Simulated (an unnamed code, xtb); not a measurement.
# Loss of HF: C4H9F → C4H8 + HF

Species: C4H9F (2-fluorobutane) `CCC(C)F`, singlet; C4H8 (1-butene) `C=CCC`, singlet; HF (hydrogen fluoride), singlet. 

Shapes, held fixed at every level: PBE0-D4/def2-TZVP. Flexible molecules stand in one conformer, not always the lowest. Programs: unnamed code, xtb 6.7.1. The zero-point and thermal change to 298 K, harmonic and unscaled (PBE0-D4/def2-TZVP), is -11.3 kJ/mol.

```json
{"level": "GFN0-xTB", "kind": "semi-empirical", "ΔH(298 K) (kJ/mol)": "+93.7", "less CCSD(T)/CBS estimate": "+31.4", "core time (sum over the molecules)": "–"}
{"level": "HF/def2-SVP", "kind": "Hartree–Fock", "ΔH(298 K) (kJ/mol)": "+83.4", "less CCSD(T)/CBS estimate": "+21.1", "core time (sum over the molecules)": "–"}
{"level": "PBE-D4/def2-TZVPP", "kind": "GGA", "ΔH(298 K) (kJ/mol)": "+75.3", "less CCSD(T)/CBS estimate": "+13.0", "core time (sum over the molecules)": "17 s"}
{"level": "PBE0-D4/def2-TZVPP", "kind": "global hybrid", "ΔH(298 K) (kJ/mol)": "+82.4", "less CCSD(T)/CBS estimate": "+20.1", "core time (sum over the molecules)": "17 s"}
{"level": "r2SCAN0-D4/def2-TZVPP", "kind": "global hybrid", "ΔH(298 K) (kJ/mol)": "+86.3", "less CCSD(T)/CBS estimate": "+24.0", "core time (sum over the molecules)": "28 s"}
{"level": "wB97M-V/def2-TZVPP", "kind": "range-separated hybrid", "ΔH(298 K) (kJ/mol)": "+77.9", "less CCSD(T)/CBS estimate": "+15.6", "core time (sum over the molecules)": "69 s"}
{"level": "CCSD(T)/def2-TZVPP", "kind": "coupled cluster or CI", "ΔH(298 K) (kJ/mol)": "+64.5", "less CCSD(T)/CBS estimate": "+2.2", "core time (sum over the molecules)": "24 min"}
{"level": "CCSD/def2-TZVPP", "kind": "coupled cluster or CI", "ΔH(298 K) (kJ/mol)": "+65.9", "less CCSD(T)/CBS estimate": "+3.6", "core time (sum over the molecules)": "–"}
{"level": "CCSD(T)/CBS estimate", "kind": "coupled cluster or CI", "ΔH(298 K) (kJ/mol)": "+62.3", "less CCSD(T)/CBS estimate": "0.0", "core time (sum over the molecules)": "27 min"}
```

The highest level, CCSD(T)/CBS estimate, gives ΔH(298 K) = +62.3 kJ/mol; the levels span +62.3 to +93.7. The column of differences is taken from that level and isn't an error. No measured value is set beside it here. The CBS estimate extrapolates MP2 from def2-TZVPP and def2-QZVPP and adds CCSD(T) − MP2 in the triple-zeta set, cores frozen. Core time is wall time times threads, on shared x86 and Arm servers, and rough.

Time and hardware: wall time on Arm Neoverse V2 or Intel Xeon Platinum 8259CL (Skylake/Cascade Lake), where recorded. PBE-D4/def2-TZVPP single point in the unnamed code (3 runs, 2 to 14 atoms), 0.2 to 3.1 s each on 2 to 4 threads; wB97M-V/def2-TZVPP single point in the unnamed code (3 runs, 2 to 14 atoms), 0.55 to 14 s each on 2 to 4 threads; PBE0-D4/def2-TZVP vibrational analysis in the unnamed code (3 runs, 2 to 14 atoms), 1.2 s to 3.2 min each on 2 to 4 threads. Each time covers all that its run computed. Some hosts were shared with other jobs. The unnamed code was a development build.
